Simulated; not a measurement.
Computed with DFT PBE, scalar-relativistic, plane waves, PAW. All cells share a 420 eV cutoff and Γ-centred k meshes spaced at most about 0.3 Å⁻¹ (about 0.25 or finer for metals, 2π included). No spin polarisation.

All energies are static (0 K, no zero-point motion).

Compare these two cells of TiB₂, each relaxed at this level.

1.

```
Ti B
1.0
     3.10476    0.00000    0.00000
     0.00000    3.10476    0.00000
     0.00000    0.00000    5.40321
Ti B
2 4
Direct
  0.00000 0.50000 0.66288
  0.50000 0.00000 0.33712
  0.00000 0.00000 0.00000
  0.50000 0.50000 0.00000
  0.00000 0.50000 0.19546
  0.50000 0.00000 0.80454
```

2.

```
Ti B
1.0
     3.03174    0.00000    0.00000
    -1.51587    2.62556    0.00000
     0.00000    0.00000    3.22443
Ti B
1 2
Direct
  0.00000 0.00000 0.00000
  0.33333 0.66667 0.50000
  0.66667 0.33333 0.50000
```

Question: Which is lower in energy, and by how much?

Answer: Cell 2 is lower, by 0.68 eV/atom. Cell 1 has the Cu2Sb type, space group P4/nmm (No. 129), 8.7 Å³/atom and no gap on its mesh; cell 2 has the AlB2 type, space group P6/mmm (No. 191), 8.6 Å³/atom and no gap. Counting B atoms around Ti (those within 1.25 times the shortest such distance or 1.15 times the sum of covalent radii; a plus sign parts nearer from farther groups), cell 1 has Ti 9+1 and cell 2 has Ti 12. Cell 1 and cell 2 both hold B–B nets. In cell 1, around Ti lie 9 B at 2.32–2.53 Å, 4 Ti at 2.81 Å and 1 B at 2.88 Å; B on a site of symmetry -4m2 is surrounded by 4 B at 1.88 Å, 4 B at 2.20 Å and 4 Ti at 2.39 Å; B on a site of symmetry 4mm has 4 B at 1.88 Å, 4 Ti at 2.32 Å and 1 Ti at 2.53 Å. In cell 2, around Ti lie 12 B at 2.38 Å; B is surrounded by 3 B at 1.75 Å and 6 Ti at 2.38 Å. Origin: cell 1, invented; cell 2, reached from a cell as deposited in COD, among other starts. Shaken at random and relaxed again, cell 2 came back. Checks on cell 2: no imaginary mode on a 3×3×2 q mesh.

Cells without such a test can be saddle points.
